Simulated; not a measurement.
The calculation used DFT PBE, scalar-relativistic, plane waves, PAW. All cells share a 420 eV cutoff and Γ-centred k meshes spaced about 0.3 Å⁻¹ or finer (0.25 for metals, 2π included). Collinear spin where magnetic atoms keep a moment.

All energies are static (0 K, no zero-point motion).

Two forms of FeMoSe₄ were relaxed alike.

A. (ferromagnetic moments up to 2.6 μB)

Space group R-3m:H (No. 166). a = 4.714 Å, b = 4.714 Å, c = 17.711 Å, α = 90.00°, β = 90.00°, γ = 120.00°
```tsv
atom	site	symmetry	x	y	z
Fe	3a	-3m	0.0000	0.0000	0.0000
Mo	3b	-3m	0.6667	0.3333	0.8333
Se	6c	3m	0.6667	0.3333	0.9778
Se	6c	3m	0.3333	0.6667	0.8060
```

B. (ferromagnetic moments up to 1.5 μB)

Space group P-3m1 (No. 164). a = 3.326 Å, b = 3.326 Å, c = 14.175 Å, α = 90.00°, β = 90.00°, γ = 120.00°
```
atom  site  symmetry       x       y       z
  Fe    1a      -3m. 0.0000  0.0000  0.0000
  Mo    1b      -3m. 0.0000  0.0000  0.5000
  Se    2d       3m. 0.6667  0.3333  0.8986
  Se    2d       3m. 0.6667  0.3333  0.3801
```

Task: Which would you expect to be lower, and how large is the difference?

Result: B is lower, by 0.37 eV/atom. A has Fe and Mo ordered on fluorite sites, space group R-3m (No. 166), 18.9 Å³/atom and no gap on its mesh; B has space group P-3m1 (No. 164), 22.6 Å³/atom and no gap. Counting Se atoms around Fe and Mo (those within 1.25 times the shortest such distance or 1.15 times the sum of covalent radii, 1.27 where that leaves under three; a plus sign parts nearer from farther groups), A has Fe 2+6, Mo 8 and B has Fe 6, Mo 6. Both come from trial cells of a structure search, whose lowest cell (P-6m2, 23.7 Å³/atom) lies 96 meV/atom below the lower of the two.

Weakly bound directions are ill-defined at this level, which has no dispersion term (P-3m1), and this can change margins and order among such cells. No Hubbard U is applied to the 3d shell of Fe. Another magnetic order may lie lower. Cells relaxed within their symmetry can be saddle points. Some structure types and database cells were kept out of the candidates from the start, so a known form may be missing.

Timing: 3 of the runs behind this (PBE cell relaxation; inputs of 6 atoms) took 1.8 to 7.2 min of wall time each, on one thread of Intel Xeon 6975P-C (Granite Rapids). Launch command: `dft run input.yaml --threads 1 --pin off --max-ram 2560MiB --backend cpu --events-out ev --progress --plain --runs-dir out`. The hosts were shared, so the times are rough. The program was a development build.
